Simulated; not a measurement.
## Ti started on a Mg site in zincblende MgS, 64 atoms, charge +2

All numbers come from an electronic-structure code (PAW, plane waves, no spin–orbit coupling) at the single k point (¼, ¼, ¼) without its symmetry partners. The atoms were relaxed with PBEsol in a fixed cell; other functionals are single points on those atoms unless said otherwise. The valence top and gap of the host come from its small cell on a dense mesh, with the band extrema sought between the mesh points, lined up by the mean potential, PBEsol gap 3.32 eV, r²SCAN gap 4.17 eV. The charge correction uses an assumed dielectric constant of 8.

Relaxed structure:

```xyz
64
Lattice="11.3031 0.0000 0.0000 0.0000 11.3031 0.0000 0.0000 0.0000 11.3031" Properties=species:S:1:pos:R:3 pbc="T T T"
Mg   11.2976    0.0027   11.3014
Mg   11.2983    0.0013    5.6511
Mg   11.2992    5.6529   11.3010
Mg   11.2997    5.6534    5.6536
Mg    5.6468    0.0010   11.3024
Mg    5.6431    0.0058    5.6488
Mg    5.6455    5.6550    0.0010
Mg    2.8147    2.8229    0.0007
Mg    2.7774    2.7857    5.5929
Mg    2.8159    8.4851    0.0027
Mg    2.7740    8.5267    5.7167
Mg    8.4779    2.8217    0.0009
Mg    8.5137    2.7853    5.7121
Mg    8.4769    8.4836   11.3027
Mg    8.5134    8.5204    5.5902
Mg    2.8132    0.0007    2.8170
Mg    2.8125    0.0021    8.4868
Mg    2.7791    5.5942    2.7866
Mg    2.7792    5.7141    8.5226
Mg    8.4799    0.0032    2.8165
Mg    8.4789   11.3020    8.4827
Mg    8.5190    5.7122    2.7848
Mg    8.5118    5.5927    8.5174
Mg   11.2982    2.8200    2.8194
Mg   11.2971    2.8190    8.4822
Mg   11.2979    8.4846    2.8159
Mg   11.2939    8.4855    8.4863
Mg    5.5880    2.7870    2.7829
Mg    5.7086    2.7842    8.5216
Mg    5.7106    8.5229    2.7865
Mg    5.5872    8.5221    8.5158
Ti    5.6414    5.6488    5.6478
S     1.4103    1.4165    1.4142
S     1.4206    1.4256    7.0630
S     1.4213    7.0632    1.4249
S     1.4038    7.0608    7.0615
S     7.0578    1.4271    1.4248
S     7.0538    1.4095    7.0594
S     7.0552    7.0594    1.4116
S     6.9594    6.9657    6.9626
S     4.2395    4.2479    1.4098
S     4.3302    4.3367    6.9745
S     4.2373    9.8792    1.4269
S     4.2403    9.8996    7.0590
S     9.8751    4.2409    1.4249
S     9.8901    4.2468    7.0584
S     9.8838    9.8901    1.4133
S     9.8735    9.8785    7.0633
S     4.2376    1.4134    4.2428
S     4.2347    1.4274    9.8794
S     4.3295    6.9756    4.3377
S     4.2420    7.0627    9.8950
S     9.8736    1.4268    4.2401
S     9.8822    1.4169    9.8886
S     9.8924    7.0617    4.2462
S     9.8718    7.0631    9.8783
S     1.4035    4.2464    4.2457
S     1.4204    4.2403    9.8770
S     1.4199    9.8796    4.2382
S     1.4106    9.8890    9.8900
S     6.9682    4.3357    4.3349
S     7.0537    4.2481    9.8968
S     7.0555    9.9005    4.2467
S     7.0583    9.8786    9.8777
```

Chemical potentials μ are those of reference phases of the elements at zero temperature by the same functional (the usual solids, diamond for C, grey Sn, and the molecules H2, N2, O2, F2, Cl2, Br2 and S8).

```
functional  E(defect) − E(host) − Σ nμ + q·E_VBM (eV)  monopole (eV)  alignment (eV)  formation energy at E_F = VBM (eV)  moment (μB)              wall time, shared host
    PBEsol                                      -2.89           0.90           -0.04                               -2.03          0.0  9.6 s on NVIDIA GB300 (relaxation)
    r²SCAN                                      -3.30           0.90           -0.01                               -2.41          0.0                13 s on NVIDIA GB300
```

Problem. How does the monopole term follow by hand for this cubic cell?

Solution. q²·α·e²/(4πε₀)/(2εL) with the Madelung constant α = 2.837 and e²/4πε₀ = 14.40 eV·Å: 4 × 2.837 × 14.40 / (2 × 8 × 11.303) = 0.90 eV.

r²SCAN one-electron levels near the gap (the ten most localised at most), from the host's valence top, not corrected for the charge's images:

```tsv
level (eV)	spin	filling	atoms sharing it	element of the atom with most weight
2.20	up	0.00	1.9	Ti
2.20	up	0.00	1.9	Ti
2.20	down	0.00	1.9	Ti
2.20	down	0.00	1.9	Ti
2.81	up	0.00	2.5	Ti
2.81	down	0.00	2.5	Ti
2.84	up	0.00	2.5	Ti
2.84	up	0.00	2.5	Ti
2.84	down	0.00	2.5	Ti
2.84	down	0.00	2.5	Ti
```

All elements are taken at their own reference at once; growth conditions shift these energies, within the limits that competing phases set.

One k point and a cell of this size can leave errors of several tenths of an eV in such numbers.
